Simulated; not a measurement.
## CsNi₂, all-electron reference calculation

System: CsNi₂ placed on the sites of the fluorite structure (a generated, not necessarily known, phase), then sheared and rattled, one atom being moved towards a neighbour.

PBE, LAPW, all electrons, scalar relativity, no spin–orbit coupling, cores by Dirac's equation, point nucleus. Occupations are Fermi–Dirac at 0.15 eV on a coarse k-mesh, 2×2×2 (shift 0.5, 0.5, 0.5 mesh steps); the results hold for that mesh. In metals such a mesh can move stress, forces and moments by their own size. On this fcc-type cell the shift lowers the mesh's symmetry. No spin polarisation. With Ni in the cell, a run with spin could end lower.

```
Cs Ni
1.0
    -3.44871    0.08815    3.17820
    -0.13561    3.25029    3.13075
    -3.37579    3.22483    0.16108
Cs Ni
1 2
Direct
  0.20963 0.68758 0.51305
  0.38506 0.91024 0.75955
  0.92068 0.47869 0.30936
```

Give the forces on the atoms and the pressure.


```tsv
atom	Fx (eV/Å)	Fy (eV/Å)	Fz (eV/Å)
Cs1	0.408	-0.043	-0.422
Ni2	-0.014	-0.180	0.087
Ni3	-0.394	0.223	0.335
```

Stress xx yy zz yz xz xy in GPa, positive in compression: 3.74 1.31 -0.67 3.81 -3.66 -3.79.

| Quantity | Value |
| --- | --- |
| Pressure | 1.46 GPa |
| Largest force | 0.589 eV/Å |

**CsNi₂, all-electron reference calculation**

This is CsNi₂ placed on the sites of the fluorite structure (a generated, not necessarily known, phase), then sheared and rattled.

Same method, mesh 2×2×2 with shift 0.5, 0.5, 0.5. Spin-restricted. With Ni in the cell, a run with spin could end lower.

Lattice in Å, fractional positions:
```yaml
crystal:
  lattice:
    - [-3.41709, 0.03926, 3.12696]
    - [-0.02736, 3.30737, 3.13887]
    - [-3.26637, 3.14476, 0.18998]
  atoms:
    - { symbol: Cs, position: [0.55749, 0.45980, 0.70141] }
    - { symbol: Ni, position: [0.80929, 0.73205, 0.94076] }
    - { symbol: Ni, position: [0.31501, 0.20194, 0.44364] }
```

```tsv
atom	Fx (eV/Å)	Fy (eV/Å)	Fz (eV/Å)
Cs1	0.073	-0.026	0.043
Ni2	0.327	-0.264	0.081
Ni3	-0.401	0.290	-0.124
```

Stress (GPa; xx, yy, zz, yz, xz, xy; compression positive): 4.05, 1.49, -3.00, 0.90, -0.09, -1.59.

| Property | Result |
| --- | --- |
| Pressure | 0.84 GPa |
| Largest force | 0.510 eV/Å |
